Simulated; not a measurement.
## Relaxing BeAu3

Computed with an electronic-structure code, DFT PBE, scalar-relativistic, plane waves, PAW. Cutoff 420 eV, Γ-centred k mesh, Gaussian smearing, no spin polarisation in the final step.

BeAu3 was placed on the A15 structure type (Pm-3n, No. 223), with Be in place of Si, Au in place of Cr, at a guessed volume.

```
CELL_PARAMETERS angstrom
5.08633 0.00000 0.00000
0.00000 5.08633 0.00000
0.00000 0.00000 5.08633
ATOMIC_POSITIONS crystal
Be 0.00000 0.00000 0.00000
Be 0.50000 0.50000 0.50000
Au 0.00000 0.50000 0.25000
Au 0.00000 0.50000 0.75000
Au 0.25000 0.00000 0.50000
Au 0.75000 0.00000 0.50000
Au 0.50000 0.75000 0.00000
Au 0.50000 0.25000 0.00000
```

Cell and atoms relax at zero pressure; the relaxation can't lower the symmetry of the start.

Formation energies are uncorrected and refer to the elements' standard structures at the same level.

Question: Describe the relaxed structure.

Answer: It keeps Pm-3n (No. 223). The result has the A15 structure. Conventional cell: a = 5.112 Å. Around Be lie 12 Au at 2.86 Å; around Au lie 2 Au at 2.56 Å, 4 Be at 2.86 Å and 8 Au at 3.13 Å.

```
Be Au
1.0
     5.11190    0.00000    0.00000
     0.00000    5.11190    0.00000
     0.00000    0.00000    5.11190
Be Au
2 6
Direct
  0.00000 0.00000 0.00000
  0.50000 0.50000 0.50000
  0.00000 0.50000 0.25000
  0.00000 0.50000 0.75000
  0.25000 0.00000 0.50000
  0.75000 0.00000 0.50000
  0.50000 0.75000 0.00000
  0.50000 0.25000 0.00000
```

Question: What are its volume, energy, density and gap?

Answer: The volume per atom is 16.70 Å³. The density is 14.91 g/cm³ and the energy over the elements is 0.22 eV/atom. The gap on the 8×8×8 mesh is 0 eV (a metal).

The final run used a 8×8×8 mesh on its 8-atom cell and 0.10 eV smearing. The k mesh leaves about 4 meV/atom of noise in metals. Spin–orbit coupling is left out. Symmetry constrained the relaxation, so the result can be a saddle point. The steps took of the order of 110 core-seconds in all.

Cost: 2 runs of about 1.9 core-minutes in all, on Arm Neoverse V1 (shared hosts).